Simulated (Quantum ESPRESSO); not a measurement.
TePt, 4 atoms in the cell. The structure is tetragonal, space group P4_2/mmc (No. 131). The conventional cell has a = 4.772 Å, b = 4.772 Å, c = 5.941 Å, α = 90.00°, β = 90.00°, γ = 90.00°. Pt (site symmetry mmm) has 4 Te at 2.81 Å as nearest neighbours. Te (site symmetry -4m2) is surrounded by 4 Pt at 2.81 Å and 2 Te at 2.97 Å. Measurements of this composition are mostly on another form, of space group No. 166.

- Program: Quantum ESPRESSO 7.5
- Task: single point
- Functional: PBE
- Potentials or basis: GBRV 1.5 PBE
- Cutoff: 612 eV
- Density cutoff: 4898 eV
- k mesh: 3 × 3 × 2
- Occupations: gaussian, width 0.05 eV
- Spin: collinear spin, antiferromagnetic start
- Starting moments: [2.0, -2.0, 0.0, 0.0] μB
- Fixed moment: 0 μB
- Hubbard terms: Pt d U = 7 eV
- Hubbard projectors: ortho-atomic
- Double: 3
- Start of the occupations: random2
- Moments locked: total
- Magnetic state asked for: afm
- Symmetry: off
- Formal shell electrons: 1 d8, 2 d8
- Iterations with occupations held: 5
- Nosym: yes
- SCF threshold: 1e-06 Ry
- Most SCF iterations: 100
- Mixing ndim: 20
- Mixing beta: 0.7

Potentials or basis: GBRV 1.5 PBE.

Run with:

```bash
$ OMP_NUM_THREADS=1 mpirun -n 2 pw.x -in start.in > start.out
$ cp occup.txt tmp/pwscf.save/occup.txt
$ OMP_NUM_THREADS=1 mpirun -n 2 pw.x -in pw.in > pw.out
```

Hardware: 2 MPI ranks on Arm Neoverse V2 (shared host).

Problem. Estimate the wall time of this run.

Solution. Run time: 3.6 min on 2 MPI ranks on Arm Neoverse V2, with other jobs on the host, peak memory 0.58 GiB a rank. Counts: scf iterations 65, k pools 1, bands 34, k points 10, g dense 105339.
